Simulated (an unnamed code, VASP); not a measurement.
## Cross-check of Ga2O3 (Ga2O3 (0001), 3 units) between VASP and the unnamed code

One calculation is typed for both programs; each brings its own data sets. How far apart do they land? Of the first pair: The cell is taken from a series of runs on this material, whose earlier steps may have relaxed, scaled, displaced or heated it; both programs get it as it stands.

Calculated with the unnamed code; plane waves, with VASP 6.6.1 beside it; PBE.

**1. The starting structure**

The cell holds 15 atoms: 6 Ga and 9 O. Its edges and angles: a = 4.980 Å, b = 4.980 Å, c = 24.133 Å, α = 90.0°, β = 90.0°, γ = 120.0°. It derives from Ga2O3 (corundum Ga2O3). Vacuum lies along c.

Coordinates:

```
Ga O
1.0
     4.98000    0.00000    0.00000
    -2.49000    4.31281    0.00000
     0.00000    0.00000   24.13303
Ga O
6 9
Direct
  0.66667 0.33333 0.40241
  0.33333 0.66667 0.44309
  0.00000 0.00000 0.45607
  0.66667 0.33333 0.54393
  0.33333 0.66667 0.55691
  0.00000 0.00000 0.59759
  0.30188 0.98148 0.40425
  0.01852 0.32039 0.40425
  0.67961 0.69812 0.40425
  0.01685 0.66667 0.50000
  0.33333 0.35018 0.50000
  0.64982 0.98315 0.50000
  0.98706 0.35185 0.59575
  0.64815 0.63521 0.59575
  0.36479 0.01294 0.59575
```

**2. VASP: single point, PBE, pair 1**

With cell and atoms fixed, the geometry can't cause a difference; cores, projectors, grids and the points listed under the comparison can.

Lines of VASP's logs that name or quote its potential files are left out.

Contents of INCAR:

```
SYSTEM = Ga2O3
PREC = Accurate
ENCUT = 520
EDIFF = 1E-06
NELM = 120
ISMEAR = 0
SIGMA = 0.01
LREAL = .FALSE.
ALGO = Normal
GGA = PE
NBANDS = 81
LORBIT = 11
LWAVE = .FALSE.
LCHARG = .FALSE.
ISIF = 2
LDIPOL = .TRUE.
IDIPOL = 3
DIPOL = 0.5 0.5 0.5
LVHAR = .TRUE.
LASPH = .TRUE.
GGA_COMPAT = .FALSE.
EFERMI = MIDGAP
NELMDL = -8
KPAR = 4
```

Contents of POSCAR:

```
Ga2O3
1.0
    4.9799999995      0.0000000000      0.0000000000
   -2.4899999998      4.3128065104      0.0000000000
    0.0000000000      0.0000000000     24.1330333333
Ga O
6 9
Direct
    0.6666666666      0.3333333333      0.4024107679
    0.3333333333      0.6666666666      0.4430939921
    1.0000000000      0.9999999999      0.4560739001
    0.6666666666      0.3333333333      0.5439261159
    0.3333333333      0.6666666666      0.5569060238
    1.0000000000      0.9999999999      0.5975892481
    0.3018756855      0.9814839451      0.4042529586
    0.0185160549      0.3203917403      0.4042529586
    0.6796082596      0.6981243144      0.4042529586
    0.0168499640      0.6666666666      0.5000000080
    0.3333333333      0.3501832973      0.5000000080
    0.6498167027      0.9831500360      0.5000000080
    0.9870584070      0.3518493882      0.5957470574
    0.6481506118      0.6352090188      0.5957470574
    0.3647909812      0.0129415929      0.5957470574
```

Contents of KPOINTS:

```
Automatic mesh
0
Gamma
6 6 1
0 0 0
```

PAW data sets: Ga_d and O (PBE family, release 64).

Launch:

```sh
$ mpirun -np 4 vasp_std
```

Numbers of over 12 decimals in the logs are rounded to 6 here.

The program printed:

```text
[banner, memory and clock lines left out]
running    4 mpi-ranks, on    1 nodes
 distrk:  each k-point on    1 cores,    4 groups
 distr:  one band on    1 cores,    1 groups

 POSCAR found type information on POSCAR GaO
 POSCAR found :  2 types and      15 ions
 LDA part: xc-table for (Slater+PW92), standard interpolation
 POSCAR, INCAR and KPOINTS ok, starting setup
 FFT: planning ... GRIDC
 FFT: planning ... GRID_SOFT
 FFT: planning ... GRID
 WAVECAR not read
 entering main loop
       N       E                     dE             d eps       ncg     rms          rms(c)
DAV:   1     0.187078152467E+04    0.18708E+04   -0.58305E+04  1214   0.192E+03
DAV:   2     0.284160873773E+03   -0.15866E+04   -0.15106E+04  1494   0.562E+02
DAV:   3    -0.606762060944E+02   -0.34484E+03   -0.33842E+03  1340   0.232E+02
DAV:   4    -0.100269903073E+03   -0.39594E+02   -0.39284E+02  1635   0.818E+01
DAV:   5    -0.101035677827E+03   -0.76577E+00   -0.76154E+00  1380   0.122E+01
DAV:   6    -0.101065919284E+03   -0.30241E-01   -0.30223E-01  1732   0.263E+00
DAV:   7    -0.101066497842E+03   -0.57856E-03   -0.57843E-03  1524   0.279E-01
DAV:   8    -0.101066511521E+03   -0.13680E-04   -0.13679E-04  1756   0.453E-02    0.218E+01
DAV:   9    -0.863941628776E+02    0.14672E+02   -0.55339E+01  2060   0.662E+01    0.621E+00
DAV:  10    -0.866401307122E+02   -0.24597E+00   -0.62059E+00  1316   0.119E+01    0.456E+00
DAV:  11    -0.865062784682E+02    0.13385E+00   -0.16615E+00  1748   0.113E+01    0.180E+00
DAV:  12    -0.864098077093E+02    0.96471E-01   -0.32236E-01  1612   0.777E+00    0.839E-01
DAV:  13    -0.863984414914E+02    0.11366E-01   -0.14998E-01  1668   0.254E+00    0.247E-01
DAV:  14    -0.863958896426E+02    0.25518E-02   -0.20449E-02  1612   0.122E+00    0.182E-01
[...]
DAV:  23    -0.863941865254E+02   -0.90348E-04   -0.93483E-06  1283   0.269E-02    0.465E-03
DAV:  24    -0.863942346364E+02   -0.48111E-04   -0.34521E-06   930   0.248E-02    0.149E-03
DAV:  25    -0.863942523971E+02   -0.17761E-04   -0.24247E-06   972   0.115E-02    0.108E-03
DAV:  26    -0.863942605888E+02   -0.81917E-05   -0.46798E-07   843   0.914E-03    0.513E-04
DAV:  27    -0.863942677092E+02   -0.71203E-05   -0.65809E-07   852   0.382E-03    0.531E-04
DAV:  28    -0.863942706893E+02   -0.29802E-05   -0.17009E-07   844   0.393E-03    0.198E-04
DAV:  29    -0.863942724325E+02   -0.17432E-05   -0.91085E-08   788   0.329E-03    0.218E-04
DAV:  30    -0.863942729542E+02   -0.52174E-06   -0.51017E-08   852   0.125E-03
   1 F= -.86394273E+02 E0= -.86394273E+02  d E =0.000000E+00
```

Hardware: 4 MPI ranks of Intel Xeon 6975P-C (Granite Rapids), shared host.

Parts of OUTCAR (step 2):

```text
ion  position               nearest neighbor table
   1  0.667  0.333  0.402-   9 1.79   7 1.79   8 1.79
   2  0.333  0.667  0.443-   8 1.90   9 1.90   7 1.90  10 2.09  11 2.09  12 2.09   5 2.75   3 2.89
                             3 2.89   3 2.89
   3  0.000  1.000  0.456-   7 1.99   9 1.99   8 1.99  10 2.01  12 2.01  11 2.01   2 2.89   2 2.89
                             2 2.89
   4  0.667  0.333  0.544-  14 1.99  15 1.99  13 1.99  11 2.01  12 2.01  10 2.01   5 2.89   5 2.89
                             5 2.89
   5  0.333  0.667  0.557-  13 1.90  15 1.90  14 1.90  10 2.09  11 2.09  12 2.09   2 2.75   4 2.89
                             4 2.89   4 2.89
   6  0.000  1.000  0.598-  14 1.79  15 1.79  13 1.79
   7  0.302  0.981  0.404-   1 1.79   2 1.90   3 1.99
   8  0.019  0.320  0.404-   1 1.79   2 1.90   3 1.99
   9  0.680  0.698  0.404-   1 1.79   2 1.90   3 1.99
  10  0.017  0.667  0.500-   3 2.01   4 2.01   5 2.09   2 2.09
  11  0.333  0.350  0.500-   4 2.01   3 2.01   5 2.09   2 2.09
  12  0.650  0.983  0.500-   3 2.01   4 2.01   5 2.09   2 2.09
  13  0.987  0.352  0.596-   6 1.79   5 1.90   4 1.99
  14  0.648  0.635  0.596-   6 1.79   5 1.90   4 1.99
  15  0.365  0.013  0.596-   6 1.79   5 1.90   4 1.99

  LATTYP: Found a hexagonal cell.
 ALAT       =     4.9799999995
 C/A-ratio  =     4.8459906297

 Subroutine GETGRP returns: Found  6 space group operations
 (whereof  3 operations were pure point group operations)

The static configuration has the point symmetry C_3 .
 The point group associated with its full space group is D_3 .

 Found      7 irreducible k-points:

   k-points           NKPTS =      7   k-points in BZ     NKDIM =      7   number of bands    NBANDS=     81

   dimension x,y,z NGX =    40 NGY =   40 NGZ =  180
   dimension x,y,z NGXF=    80 NGYF=   80 NGZF=  360

   ENCUT  =  520.0 eV  38.22 Ry    6.18 a.u.   9.26  9.26 44.87*2*pi/ulx,y,z

   NELECT =     132.0000    total number of electrons

 k-points in reciprocal lattice and weights: Automatic mesh
   0.00000000  0.00000000  0.00000000       0.028
   0.16666667  0.00000000  0.00000000       0.167
   0.33333333 -0.00000000  0.00000000       0.167
   0.50000000 -0.00000000  0.00000000       0.083
   0.16666667  0.16666667  0.00000000       0.167
   0.33333333  0.16666667  0.00000000       0.333
   0.33333333  0.33333333  0.00000000       0.056

 dipolmoment           0.000000      0.000000      0.000001 electrons x Angstroem

 average (electrostatic) potential at core
       1 -72.2116       2 -71.5958       3 -71.6327       4 -71.6327       5 -71.5958
       6 -72.2116       7 -77.2561       8 -77.2561       9 -77.2561      10 -77.1436
      11 -77.1436      12 -77.1436      13 -77.2561      14 -77.2561      15 -77.2561

 E-fermi :  -2.2467

 k-point     1 :       0.0000    0.0000    0.0000
  band No.  band energies     occupation
    ...
     62      -3.8445      2.00000
     63      -3.7909      2.00000
     64      -3.7909      2.00000
     65      -3.7298      2.00000
     66      -3.7298      2.00000
     67      -0.7948      0.00000
     68       0.4962      0.00000
     69       2.1321      0.00000
     70       2.8183      0.00000
     71       2.8539      0.00000
    ...

 k-point     2 :       0.1667    0.0000    0.0000
  band No.  band energies     occupation
    ...
     62      -4.1227      2.00000
     63      -4.0022      2.00000
     64      -3.8821      2.00000
     65      -3.7971      2.00000
     66      -3.7721      2.00000
     67      -0.1822      0.00000
     68       0.8058      0.00000
     69       2.2952      0.00000
     70       2.9219      0.00000
     71       3.0278      0.00000
    ...

 k-point     3 :       0.3333   -0.0000    0.0000
  band No.  band energies     occupation
    ...
     62      -4.2446      2.00000
     63      -4.1291      2.00000
     64      -4.0439      2.00000
     65      -3.9441      2.00000
     66      -3.8900      2.00000
     67       0.9154      0.00000
     68       1.3058      0.00000
     69       2.5183      0.00000
     70       2.8320      0.00000
     71       3.2038      0.00000
    ...

  Total       15.2577449     15.2577449      0.5094922     -0.0000000      0.0000000      0.0000000
  in kB       47.1628132     47.1628132      1.5748780     -0.0000000      0.0000000      0.0000000
  external PRESSURE =      31.9668348 kB  Pullay stress =       0.0000000 kB

  energy-cutoff  :      520.00
  volume of cell :      518.32
      direct lattice vectors                 reciprocal lattice vectors
     4.980000000  0.000000000  0.000000000     0.200803213  0.115933789  0.000000000
    -2.490000000  4.312806510  0.000000000     0.000000000  0.231867578  0.000000000
     0.000000000  0.000000000 24.133033333     0.000000000  0.000000000  0.041436979

 POSITION                                       TOTAL-FORCE (eV/Angst)
 -----------------------------------------------------------------------------------
      2.49000      1.43760      9.71139        -0.000000     -0.000000     -0.039275
     -0.00000      2.87520     10.69320        -0.000000     -0.000000     -0.028813
     -2.49000      4.31281     11.00645        -0.000000     -0.000000     -0.008125
      2.49000      1.43760     13.12659        -0.000000     -0.000000      0.008125
     -0.00000      2.87520     13.43983        -0.000000     -0.000000      0.028813
     -2.49000      4.31281     14.42164        -0.000000     -0.000000      0.039275
     -0.94055      4.23295      9.75585        -0.001322      0.013577     -0.031938
     -0.70557      1.38179      9.75585        -0.011097     -0.007934     -0.031938
      1.64612      3.01088      9.75585         0.012420     -0.005644     -0.031938
     -1.57609      2.87520     12.06652        -0.008841     -0.000000     -0.000000
      0.78804      1.51027     12.06652         0.004421     -0.007657     -0.000000
      0.78804      4.24014     12.06652         0.004421      0.007657     -0.000000
      4.03945      1.51746     14.37718        -0.001322     -0.013577      0.031938
      1.64612      2.73953     14.37718         0.012420      0.005644      0.031938
      1.78443      0.05581     14.37718        -0.011097      0.007934      0.031938
 -----------------------------------------------------------------------------------
    total drift:                               -0.000001      0.000002      0.000003

  FREE ENERGIE OF THE ION-ELECTRON SYSTEM (eV)
  ---------------------------------------------------
  free  energy   TOTEN  =       -86.3942729542 eV

  energy  without entropy=      -86.3942729542  energy(sigma->0) =      -86.39427295

 vacuum level on the upper side and lower side of the slab         3.136         3.136

 total charge
# of ion       s       p       d       tot
------------------------------------------
    1        0.797   0.846  10.238  11.881
    2        0.688   0.780  10.284  11.753
    3        0.662   0.722  10.251  11.635
    4        0.662   0.722  10.251  11.635
    5        0.688   0.780  10.284  11.753
    6        0.797   0.846  10.238  11.881
    7        1.565   3.502   0.000   5.067
    8        1.565   3.502   0.000   5.067
    9        1.565   3.502   0.000   5.067
   10        1.561   3.483   0.000   5.044
   11        1.561   3.483   0.000   5.044
   12        1.561   3.483   0.000   5.044
   13        1.565   3.502   0.000   5.067
   14        1.565   3.502   0.000   5.067
   15        1.565   3.502   0.000   5.067
--------------------------------------------------
tot         18.365  36.161  61.546 116.072

[... 3 further parts left out ...]
```

**3. The unnamed code: single point, PBE, pair 1**

The unnamed code runs on its default PAW (the set named soft_2) files.

The same cell, functional and mesh now go to the unnamed code, which takes its cutoff from its data sets.

Contents of input.yaml:

```yaml
crystal:
  lattice:
    - [4.9799999995, 0.0, 0.0]
    - [-2.4899999998, 4.3128065104, 0.0]
    - [0.0, 0.0, 24.1330333333]
  atoms:
    - { symbol: Ga, position: [0.6666666667, 0.3333333333, 0.4024107679] }
    - { symbol: O, position: [0.3018756856, -0.0185160563, 0.4042529492] }
    - { symbol: O, position: [0.0185160563, 0.3203917419, 0.4042529492] }
    - { symbol: O, position: [0.6796082581, 0.6981243144, 0.4042529492] }
    - { symbol: Ga, position: [0.3333333333, 0.6666666667, 0.4430939862] }
    - { symbol: Ga, position: [0.0, 0.0, 0.4560738942] }
    - { symbol: O, position: [0.0168499573, 0.6666666533, 0.4999999945] }
    - { symbol: O, position: [0.3333333467, 0.350183304, 0.4999999945] }
    - { symbol: O, position: [0.649816696, 0.9831500427, 0.4999999945] }
    - { symbol: Ga, position: [0.6666666667, 0.3333333333, 0.54392611] }
    - { symbol: Ga, position: [0.3333333333, 0.6666666667, 0.5569060179] }
    - { symbol: O, position: [0.9870584055, 0.3518493868, 0.5957470481] }
    - { symbol: O, position: [0.6481506132, 0.6352090187, 0.5957470481] }
    - { symbol: O, position: [0.3647909813, 0.0129415945, 0.5957470481] }
    - { symbol: Ga, position: [0.0, 0.0, 0.5975892481] }
kpoints:
  mp_grid: { grid: [6, 6, 1] }
hamiltonian:
  xc: pbe
scf:
  occupations: { method: fixed }
  convergence: { dr2_threshold: 1.0e-09 }
efield:
  axis: 3
  dipole_correction: true
  ramp_position: 0.97
  ramp_width: 0.06
output:
  eigenvalues: true
  write_potential: true
  write_density: true
  volumetric_format: npy
```

Launch:

```sh
$ dft run input.yaml --threads 16 --pin off --max-ram 32768MiB --backend cpu --events-out ev --progress --plain --runs-dir out
```

The program printed:

```text
Engine: dft, aarch64-unknown-linux-gnu
Pseudopotentials: kind: paw
Pseudopotential: Ga, paw, valence charge 13, recommended cutoff 420 eV (normal), Ga.paw
Pseudopotential: O, paw, valence charge 6, recommended cutoff 420 eV (normal), O.paw
Functional definition: PBE
  parameter kappa = 0.804
  parameter beta = 0.066725
  exchange = pbe_x(kappa = kappa, mu = beta*pi^2/3)
  correlation = pbe_c(beta = beta)
Crystal: 15 atoms, lattice volume = 518.324 Å³
Basis set: ecut = 420 eV, 10131 PW (Γ)
Bands: 81, of which v1, the nominal top of the filled ones, is band 66 counted from 1 (65 counted from 0)
Symmetry: 3 space group operations
k-points: 8 of 36 (time reversal used)
Non-local potential: Ga, projectors of the file, l = 0: 2, l = 1: 2, l = 2: 3, l = 3: 1
Non-local potential: O, projectors of the file, l = 0: 2, l = 1: 2, l = 2: 1
PAW form: soft (Blöchl's): semilocal exchange-correlation on the pseudo side does not see the compensation charge
PAW one-centre angular grid: Ga, 590 points (default); XC on 64 Gauss nodes
PAW one-centre angular grid: O, 110 points (default); XC on 64 Gauss nodes
Initial density: superposition of atomic densities (neutral atoms: chi_scale 0, normalization atom), corrected by the library's trained network
Initial wavefunctions: pseudopotential atomic-orbital guess
Functional: x = pbe(κ = 0.804, μ = 0.219515), c = pbe(β = 0.066725)
SCF iter   1: F=—  HF=-27807.105317 eV  |F-HF|=—  |Δ(HF+E_count)|=         —  Δρ=1.63e-3  dr2=2.04e-2  ethr=1.77e-3  p=0.000 e·Å  D=1.53e-7 V/Å  ΔV_dip=-0.00 eV  dr2_dipole=4.14e-10  V_vac-E_F(+/−)=6.57/6.57 eV  ⟨swp⟩=5.1  Hψ=2474  notcnv=0  defer=104
efield: sawtooth ramp at fractional position 0.9700 (set: `efield.ramp_position`, or a place that a band, a saddle search or an elastic batch's reference lends), width 0.0600; the density the first Hamiltonian is built on has a dipole p = 0.000 e·Å; the dipole correction subtracts the counter field D = 1.53e-7 V/Å, which shifts the + side's vacuum level by -0.00 eV against the − side's; the planar-averaged density in the ramp window peaks in size at 5.8e-6 e/Å³
preconditioner: auto → Resta (q_TF=auto, 2.172 Å⁻¹)  ε∞=2.3  [insulator: Δε(μ)=2.857 eV  Ē_g=16.487 eV  n_scr=94 (ndim 8)  ℏωp=18.7 eV  f_vac=0.685  ε∞_Penn≈2.3  vacuum switching on, ρ_ref=2.0e-2 e/Å³]
SCF iter   2: F=—  HF=-27807.111356 eV  |F-HF|=—  |Δ(HF+E_count)|=   6.04e-3  Δρ=9.88e-4  dr2=3.27e-3  ethr=1.55e-5  p=0.000 e·Å  D=4.25e-6 V/Å  ΔV_dip=-0.00 eV  dr2_dipole=1.68e-10  V_vac-E_F(+/−)=6.73/6.73 eV  ⟨swp⟩=3.1  Hψ=1349  notcnv=0  defer=104
density mixer auto → msr1: gapped (density of states about μ 0.01 of a free-electron gas's, 94 screened modes)
SCF iter   3: F=—  HF=-27807.113462 eV  |F-HF|=—  |Δ(HF+E_count)|=   2.11e-3  Δρ=4.13e-4  dr2=8.87e-4  ethr=2.48e-6  p=0.000 e·Å  D=1.91e-6 V/Å  ΔV_dip=-0.00 eV  dr2_dipole=7.95e-11  V_vac-E_F(+/−)=6.75/6.75 eV  ⟨swp⟩=3.0  Hψ=1149  notcnv=0  defer=104
SCF iter   4: F=—  HF=-27807.115133 eV  |F-HF|=—  |Δ(HF+E_count)|=   1.67e-3  Δρ=1.07e-4  dr2=5.48e-5  ethr=6.72e-7  p=-0.000 e·Å  D=-1.04e-6 V/Å  ΔV_dip=0.00 eV  dr2_dipole=7.17e-11  V_vac-E_F(+/−)=6.80/6.80 eV  ⟨swp⟩=3.1  Hψ=951  notcnv=0  defer=104
SCF iter   5: F=—  HF=-27807.115209 eV  |F-HF|=—  |Δ(HF+E_count)|=   7.63e-5  Δρ=3.99e-5  dr2=6.44e-6  ethr=4.15e-8  p=0.000 e·Å  D=1.03e-6 V/Å  ΔV_dip=-0.00 eV  dr2_dipole=1.48e-11  V_vac-E_F(+/−)=6.81/6.81 eV  ⟨swp⟩=2.0  Hψ=1078  notcnv=0  defer=104
SCF iter   6: F=—  HF=-27807.115270 eV  |F-HF|=—  |Δ(HF+E_count)|=   6.10e-5  Δρ=1.35e-5  dr2=7.34e-7  ethr=4.88e-9  p=0.000 e·Å  D=3.90e-7 V/Å  ΔV_dip=-0.00 eV  dr2_dipole=4.68e-13  V_vac-E_F(+/−)=6.81/6.81 eV  ⟨swp⟩=2.0  Hψ=1145  notcnv=0  defer=101
SCF iter   7: F=—  HF=-27807.115271 eV  |F-HF|=—  |Δ(HF+E_count)|=   6.83e-7  Δρ=3.39e-6  dr2=4.80e-8  ethr=5.56e-10  p=0.000 e·Å  D=3.43e-7 V/Å  ΔV_dip=-0.00 eV  dr2_dipole=1.84e-14  V_vac-E_F(+/−)=6.82/6.82 eV  ⟨swp⟩=3.2  Hψ=1403  notcnv=0  defer=101
SCF iter   8: F=—  HF=-27807.115271 eV  |F-HF|=—  |Δ(HF+E_count)|=   4.46e-8  Δρ=1.07e-6  dr2=3.51e-9  ethr=3.64e-11  p=0.000 e·Å  D=3.95e-7 V/Å  ΔV_dip=-0.00 eV  dr2_dipole=6.52e-13  V_vac-E_F(+/−)=6.82/6.82 eV  ⟨swp⟩=2.5  Hψ=1268  notcnv=0  defer=101
SCF iter   9: F=-27807.115271 eV  HF=-27807.115271 eV  |F-HF|=7.42e-10  |Δ(HF+E_count)|=   4.03e-9  Δρ=4.18e-7  dr2=4.51e-10  ethr=1.00e-12  p=0.000 e·Å  D=2.25e-7 V/Å  ΔV_dip=-0.00 eV  dr2_dipole=1.46e-15  V_vac-E_F(+/−)=6.82/6.82 eV  ⟨swp⟩=17.2  Hψ=3279  notcnv=0
SCF 1 converged in 9 iterations: F = -27807.115271 eV  dr2 = 4.51e-10
  greatest PAW one-centre occupation: 0.998 electrons in one spin orbital (limit 2), on the Ga atom at site 9 (counted from 0), in its partial waves of l = 2
WARN: The output density's exchange-correlation potential varies sharply where the density is thin. Do not read a vacuum level from v_tot or v_xc, or from such a field of the output density. On a cell that repeats whose density bears no net charge and no dipole along the vacuum's axis use v_es (v_loc + v_h of the components); under efield.dipole_correction with no amplitude use v_es + v_field, which holds any externa [...]
SCF converged after 9 iterations
Free energy (F): -27807.115271 eV
Harris-Foulkes:  -27807.115271 eV  (|F-HF|=7.42e-10)
Internal energy: -27807.115271 eV  (E = F + TS)
E sigma→0 (E₀):  -27807.115271 eV
Fermi energy:    -2.376342 eV
Dipole field:    D = 0.000000 V/Å  (p = 0.000001 e·Å, saw-weighted, corrected)
Work function:   Φ+ = 6.8155 eV   Φ− = 6.8154 eV
Levels:          The Fermi level and band energies are counted from a zero that moves with the ramp; work functions are not
--- Per-component energies (eV) ---
  E_band       = -1503.654704
  E_kinetic    = 2281.048340
  E_local      = -174739.394517  (includes V_loc(G=0)·N_el)
  E_nonlocal   = 3028.919703
  E_hartree    = 85995.175656
  E_xc         = -1070.826450
  E_vxc        = -1187.760825  (∫ρ·V_xc dr)
  E_paw        = -13408.420215  (= ΣΔE_a)
  E_vpaw       = -2876.839171  (= ΣTr[D̂ρ^β])
  E_aug_tail   = 0.021433  (compensation charges beyond the density's cutoff)
  E_efield     = 0.000000  (sawtooth field / dipole correction)
  E_vefield    = -0.000000  (∫n·V_field dr)
  E_ewald      = 70106.360779
  E_smearing   = -0.000000  (= −TS)
  E_closure    = -0.000000  (closes the sum)
  Σ components = -27807.115271   (vs F -27807.115271, Δ=0.00e0)
--- Band table (eV; the first three rows and the last of 8) ---
  k-point 0: bands = [... 62 lower, -2.4628, -2.4628, -2.4165, -2.4165, 0.5386, 1.8217, 3.4615, 4.1456, ... 11 higher]
  k-point 1: bands = [... 62 lower, -2.6885, -2.5660, -2.4714, -2.4555, 1.1491, 2.1313, 3.6262, 4.2587, ... 11 higher]
  k-point 2: bands = [... 62 lower, -2.8061, -2.7232, -2.6250, -2.5715, 2.2450, 2.6343, 3.8548, 4.1744, ... 11 higher]
  k-point 7: bands = [... 62 lower, -2.8749, -2.5581, -2.5521, -2.5521, 2.8627, 2.8627, 4.1676, 4.1676, ... 11 higher]
```

Run time: 4.1 s. Hardware: 16 threads of Arm Neoverse V1, shared host; peak memory 1.7 GiB.

(Continued in part 2 of 2.)

[Lines on the potential files, build, host, timing and source positions are cut from VASP's logs without a mark.]

[Logs are printed without paths, hosts, clocks, repeated set-up lines and the standing remarks that a program may print on its own settings, such as how far it seeks lower states.]

[Hosts, paths, dates, database ids (printed as entryN), source tags and the programs' standing remarks are cut or masked in the printed files.]

[VASP runs that did not converge can be left out without a line of their own.]
